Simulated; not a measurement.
**NaI: a single-point run**

Aim: a sound single-point run of NaI. The structure is shown as the input types it.

Computed with an electronic-structure code (density functional or hybrid calculation with the settings of its input, plane waves (as first typed), unless a step's input says otherwise).

## 1. The starting structure

Symmetry: Fm-3m, No. 225, cubic system. Conventional cell: a = 6.459 Å, b = 6.459 Å, c = 6.459 Å, α = 90.00°, β = 90.00°, γ = 90.00°. Na (site symmetry m-3m) is surrounded by 6 I at 3.23 Å. I (site symmetry m-3m) has 6 Na at 3.23 Å as nearest neighbours.

Structure file:

```cif
data_structure
_symmetry_space_group_name_H-M 'P 1'
_symmetry_Int_Tables_number 1
_cell_length_a 4.5675
_cell_length_b 4.5675
_cell_length_c 4.5675
_cell_angle_alpha 60.000
_cell_angle_beta 60.000
_cell_angle_gamma 60.000
_cell_volume 67.38
loop_
_atom_site_label
_atom_site_type_symbol
_atom_site_fract_x
_atom_site_fract_y
_atom_site_fract_z
_atom_site_occupancy
Na1 Na 0.00000 0.00000 0.00000 1
I1 I 0.50000 0.50000 0.50000 1
```

## 2. The run

Contents of input.yaml:

```yaml
crystal:
  lattice:
    - [0.0, 3.2297205894, 3.2297205894]
    - [3.2297205894, 0.0, 3.2297205894]
    - [3.2297205894, 3.2297205894, 0.0]
  atoms:
    - { symbol: Na, position: [0.0, 0.0, 0.0] }
    - { symbol: I, position: [0.5, 0.5, 0.5] }
kpoints:
  mp_grid: { grid: [6, 6, 6] }
hamiltonian:
  xc: pbe
scf:
  occupations: { method: fixed }
  n_extra_bands: 4
  max_iter: 78
output:
  forces: true
  stress: true
  eigenvalues: true
basis:
  ecutwfc: 160
```

Launch:

```sh
$ dft run input.yaml --threads 4 --pin off --max-ram 3686MiB --backend cpu --events-out ev --progress --plain --runs-dir out
```

**Question.** How will this run end, and is anything wrong with its input?

The program finished normally, with warnings (cutoff below recommended). Its log warns: «basis.ecutwfc = 160 eV is below the records' recommended 420 eV ...»

In the input, basis.ecutwfc is 160. The cutoff lies far under what these potentials need. The potentials' recommended cutoff is 420 eV.

To check: delete basis.ecutwfc (the default then holds).

Of two timed runs behind this (inputs of 2 atoms), the shorter took 1.5 s of wall time and the longer 2.6 s, on 4 threads (processor not recorded). Among them: PBE single point, 2.6 s. The program was a development build.
